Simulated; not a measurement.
MgBr2 in the fluorite structure was relaxed with 5 functionals, cell and atoms free, the symmetry of the start kept (meshes: PBE 6×6×6, r2SCAN 6×6×6, PBEsol 6×6×6, LDA 6×6×6, HSE06 4×4×4). The structure was generated, not taken from experiment, and needn't be the ground state; spin polarisation is off.

The PBEsol result:
```cif
data_structure
_symmetry_space_group_name_H-M 'Fm-3m'
_symmetry_Int_Tables_number 225
_cell_length_a 6.7443
_cell_length_b 6.7443
_cell_length_c 6.7443
_cell_angle_alpha 90.000
_cell_angle_beta 90.000
_cell_angle_gamma 90.000
_cell_volume 306.76
loop_
_atom_site_label
_atom_site_type_symbol
_atom_site_symmetry_multiplicity
_atom_site_Wyckoff_symbol
_atom_site_fract_x
_atom_site_fract_y
_atom_site_fract_z
_atom_site_occupancy
Mg1 Mg 4 a 0.00000 0.00000 0.00000 1
Br1 Br 8 c 0.25000 0.75000 0.75000 1
```

The symmetry is Fm-3m (No. 225, cubic); a = 6.744 Å in the conventional setting, 25.56 Å³ an atom. Around Mg lie 8 Br at 2.92 Å; around Br lie 4 Mg at 2.92 Å.

**Question.** What lattice does PBE give?

**Answer.** a = 6.842 Å; the volume differs by +4.4 % from PBEsol's. Mg is surrounded by 8 Br at 2.96 Å; Br is surrounded by 4 Mg at 2.96 Å.

**Question.** How does the cell change with HSE06?

**Answer.** a = 6.789 Å; the volume differs by +2.0 % from PBEsol's. Mg is surrounded by 8 Br at 2.94 Å; Br is surrounded by 4 Mg at 2.94 Å.

**Question.** Held at the r2SCAN cell, what mean stress do LDA and PBE find, and does its sign point to their own minimum?

**Answer.** Yes. LDA -2.56 GPa, and its relaxed volume is -6.0 % from r2SCAN's; PBE +0.69 GPa, and its relaxed volume is +1.7 % from r2SCAN's. Compression counts positive, so a positive stress asks for a larger cell.

Wall time of the runs with 3 atoms in the input: LDA single point, 0.85 s; PBE band structure, 1.4 s; PBEsol relaxation, 2.3 s; LDA relaxation, 2.3 s; PBE relaxation, 3.8 s; r2SCAN relaxation, 5.3 s; HSE06 relaxation, 18 s. They ran on 2 threads of Arm Neoverse V2. Launch command: `dft run input.yaml --threads 2 --pin off --max-ram 2211MiB --backend cpu --events-out ev --progress --plain --runs-dir out`. The times give a sense of scale, and aren't a controlled comparison. The hosts were shared, and the program was a development build.
